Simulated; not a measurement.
## Structure search: one Ti2TeAs2 candidate

These are results of DFT PBE, scalar-relativistic, plane waves, PAW, not measurements. Cutoff 420 eV, Gaussian smearing, Γ-centred meshes. Cell and atoms relax first on a coarse mesh, the cell is then made exact in the group found at 0.06 to 0.08 Å, and last on a converged mesh; the steps can't lower the symmetry of their start. No spin polarisation.

Recipe of this trial structure of Ti2TeAs2: species swapped into a database cell of Mg2ZnP2 (P3m1, No. 156), with Ti on the Mg sites, Te on the Zn sites and As on the P sites. Lengths were set from tabulated atomic sizes, so they are only a guess.

```
Ti Te As
1.0
     4.32321    0.00000    0.00000
    -2.16160    3.74401    0.00000
     0.00000    0.00000    7.04786
Ti Te As
2 1 2
Direct
  0.33333 0.66667 0.63415
  0.00000 0.00000 0.99427
  0.66667 0.33333 0.36142
  0.66667 0.33333 0.76671
  0.33333 0.66667 0.24345
```

Energies over the elements count from the elements' standard structures at the same level, with no fitted energy shifts.

Question: Which structure results?

Answer: The symmetry stays P3m1 (No. 156). The volume per atom shrinks by 4.9 %, from 22.8 to 21.7 Å³. The shortest distance goes from 2.63 Å (Te–As) to 2.55 Å (Ti–As). The ratio c/a of the conventional cell changes by a factor of 1.56. Conventional cell: a = 3.665 Å, c = 9.326 Å. Ti on its first site is surrounded by 3 As at 2.59 Å and 3 Te at 2.80 Å; Ti on its second site is surrounded by 6 As at 2.55–2.62 Å; Te is surrounded by 3 Ti at 2.80 Å, 1 As at 3.34 Å, 6 Te at 3.67 Å and 3 As at 3.69 Å; around As on its first site lie 6 Ti at 2.59–2.62 Å and 1 Te at 3.34 Å; around As on its second site lie 3 Ti at 2.55 Å, 9 As at 3.65–3.67 Å and 3 Te at 3.69 Å.

```
CELL_PARAMETERS angstrom
3.66536 0.00000 0.00000
-1.83268 3.17430 0.00000
0.00000 0.00000 9.32616
ATOMIC_POSITIONS crystal
Ti 0.33333 0.66667 0.64614
Ti 0.00000 0.00000 0.97297
Te 0.66667 0.33333 0.44896
As 0.66667 0.33333 0.80682
As 0.33333 0.66667 0.12511
```

Question: Give its energy and gap.

Answer:

* Formation energy: −0.57 eV/atom
* Gap on the 12×12×4 mesh of the 5-atom cell: 0 eV (a metal)

The last run used Gaussian smearing of 0.10 eV. No dispersion correction is applied, so the spacing and binding between layers, chains or molecules are poorly described. These runs have no spin–orbit coupling, which can matter for Te. The reference forms of As and Te are held partly by dispersion forces, which this level lacks. A structure relaxed within its symmetry needn't be a true minimum. Another cell of the same search, in R3m, lies 83 meV/atom lower, so this cell isn't the stable form at this level.

Wall times with 5 atoms in the input, where recorded: PBE single point, 21 s; PBE cell relaxation (3 runs), 53 s to 3.7 min each. They ran on one thread of Intel Xeon Platinum 8375C (Ice Lake). Launch command: `dft run input.yaml --threads 1 --pin off --max-ram 2560MiB --backend cpu --events-out ev --progress --plain --runs-dir out`. The times give a sense of scale, and aren't a controlled comparison. The hosts were shared, and the program was a development build.
